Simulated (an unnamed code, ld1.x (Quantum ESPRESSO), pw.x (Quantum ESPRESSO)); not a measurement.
## From atom to crystal: TM potential for Au (Z = 79)

Au (Z = 79), norm-conserving Troullier–Martins (Kleinman–Bylander form), made with ld1.x (Quantum ESPRESSO) 7.5 (LDA (PW92), scalar-relativistic). Core [Xe] 4f14, reference 5d10 6s1 6p0. Waves: 6s (bound): rc 2.55 bohr; 5d (bound): rc 1.90 bohr; 6p (bound, empty): rc 3.75 bohr. Local part: the p channel. Core correction: a·sin(br)/r model core, default radius (core density twice the valence density).

Atomic tests: cutoffs needed: 45 Ry and 70 Ry (the cutoffs (Ry, on a coarse ladder) from which the occupation-weighted sum of valence levels, in a spherical-Bessel basis at the reference potential, stays within 10 and 1 mRy of its value at 400 Ry); ghost test: no extra level below or beside the all-electron valence levels (s, d, p, f tested) (spherical-Bessel basis up to 400 Ry, 20 bohr box); configuration tests: 1 of 9 tests not solved or not reliable.

Crystal test: bcc Au in pw.x 7.5, no spin, 14³ k-points, Fermi–Dirac smearing 0.01 Ry, cutoffs 85/340 Ry. The reference is all-electron LAPW (unnamed code) with the same functional, mesh and smearing; V0 and B0 come from Birch–Murnaghan fits to the pressures at five volumes. Errors are pseudo minus all-electron; Δ is the rms difference of the E(V) curves that follow from these fits, minima aligned, over ±6 % about the mean V0. Mesh and smearing are coarse, so the numbers serve the comparison and aren't converged zero-temperature values; the lattice is a test structure that the element need not adopt.

All-electron: a0 = 3.214 Å (V0 = 16.60 Å³/atom), B0 = 191.7 GPa.

How far does the potential miss the all-electron equation of state?

mean pressure error (GPa): +2.48; a0 (Å): 3.227; a0 error (%): +0.39; B0 error (%): +1.8; Δ (meV/atom): 8.6. The largest radius (3.75 bohr) exceeds half the bond length (2.63 bohr), so the spheres overlap, which is one possible source of error among others. Atomic configuration tests: 1 of 9 tests not solved or not reliable. The logarithmic derivative shows an extra or strongly shifted pseudo pole above the reference energy (s near 1.53 Ry).

```csv
V (Å³/atom),P all-electron (GPa),P pseudo (GPa)
15.767,11.43,14.90
16.182,5.24,8.11
16.597,0.01,2.40
17.012,-4.39,-2.41
17.427,-8.11,-6.44
```

At the middle volume, how do free energy and pressure move when the wave cutoff is lowered (ecutrho kept at four times it)?

```tsv
cutoff (Ry)	shift of F (meV/atom)	shift of P (GPa)
38	+542.4	-36.75
51	+16.3	-0.55
68	+8.5	-0.18
```

The run at the middle volume (104 k-points, 6 iterations) took about 13 s on one core of a shared host (Neoverse-V1, 32 threads, 247 GiB, load 64).
